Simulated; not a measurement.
The calculation used an electronic-structure code, DFT PBE, scalar-relativistic, plane waves, PAW. Settings: cutoff 420 eV, Γ-centred meshes spaced at most about 0.3 Å⁻¹, and about 0.25 Å⁻¹ or finer for metals (2π included), Gaussian smearing. No spin polarisation.

Temperature and zero-point effects are left out.

Question: Order these relaxed structures of Sc3SiF by energy, lowest first, with the energy over the lowest of them.
1.

```xyz
5
Lattice="4.3823 0.0000 0.0000 0.0000 4.3823 0.0000 0.0000 0.0000 4.4336" Properties=species:S:1:pos:R:3 pbc="T T T"
Sc    0.0000    2.1912    2.0880
Sc    2.1912    2.1912    0.0457
Sc    2.1912    0.0000    2.0880
Si    0.0000    0.0000    0.1035
F     2.1912    2.1912    2.3249
```

2.

```xyz
5
Lattice="3.5175 0.0000 0.0000 -1.7587 3.0462 0.0000 0.0000 0.0000 10.0705" Properties=species:S:1:pos:R:3 pbc="T T T"
Sc    0.0000    0.0000    8.1875
Sc    0.0000    0.0000    1.8830
Sc    1.7587    1.0154    5.0352
Si    1.7587    1.0154    0.0000
F     0.0000    2.0308    5.0352
```

Answer: 1 (0 meV/atom), 2 (153 meV/atom). Forms: cell 1 P4mm; cell 2 P-6m2. Counting Sc or Si atoms around F (for each partner element, those within 1.25 times its shortest distance or 1.15 times the sum of covalent radii, where it is the nearest in units of that sum or under 1.3): cell 1 has F 6; cell 2 has F 3. Origin: cell 1, invented, then shaken at random and relaxed again; cell 2, invented. The lowest form computed isn't among them: it has space group P6_3/mmc (No. 194), 16.6 Å³/atom and lies 178 meV/atom below the best shown.

Cells relaxed within their symmetry can be saddle points. Some structure types and database cells were kept out of the candidates from the start, so a known form may be missing.
